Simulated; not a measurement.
Input and command of a plane-wave DFT calculation:

```yaml
crystal:
  lattice:
    - [0.0, 4.0727017844, 4.0727017844]
    - [4.0727017844, 0.0, 4.0727017844]
    - [4.0727017844, 4.0727017844, 0.0]
  atoms:
    - { symbol: Ba, position: [0.25, 0.25, 0.25] }
    - { symbol: Ba, position: [0.75, 0.75, 0.75] }
    - { symbol: Cu, position: [0.5, 0.5, 0.5], spin: 0.66 }
    - { symbol: Te, position: [0.0, 0.0, 0.0] }
    - { symbol: O, position: [0.7707, 0.2293, 0.2293] }
    - { symbol: O, position: [0.2293, 0.7707, 0.2293] }
    - { symbol: O, position: [0.2293, 0.7707, 0.7707] }
    - { symbol: O, position: [0.7707, 0.2293, 0.7707] }
    - { symbol: O, position: [0.2293, 0.2293, 0.7707] }
    - { symbol: O, position: [0.7707, 0.7707, 0.2293] }
basis:
  ecutwfc: 420
kpoints:
  mp_grid: { grid: [4, 4, 4] }
hamiltonian:
  xc: pbe
scf:
  occupations: { method: gaussian, width: 0.1 }
  lower_state_search: "off"
output:
  forces: true
  stress: true
  eigenvalues: true
  populations: true
magnetization:
  spin_polarized: true
relax:
  adjacent_minimum: "off"
  f_tol: 0.04
  max_steps: 70
  cell: { stress_tol: 0.4 }
```

```bash
dft run input.yaml --threads 1 --pin off --max-ram 2560MiB --backend cpu --events-out ev --progress --plain --runs-dir out
```

Processor: Intel(R) Xeon(R) Platinum 8488C (Sapphire Rapids), 1 thread, on a host shared with other jobs.

Question: How long does it run, and how much memory does it take?

Answer: About 44 s on 1 thread of Intel(R) Xeon(R) Platinum 8488C (Sapphire Rapids) (shared host), peak memory 0.57 GiB. It solves 56 bands at 8 k points (the mesh reduced by symmetry) with about 2733 plane waves (on the last cell), in 51 SCF iterations over 5 ionic steps.
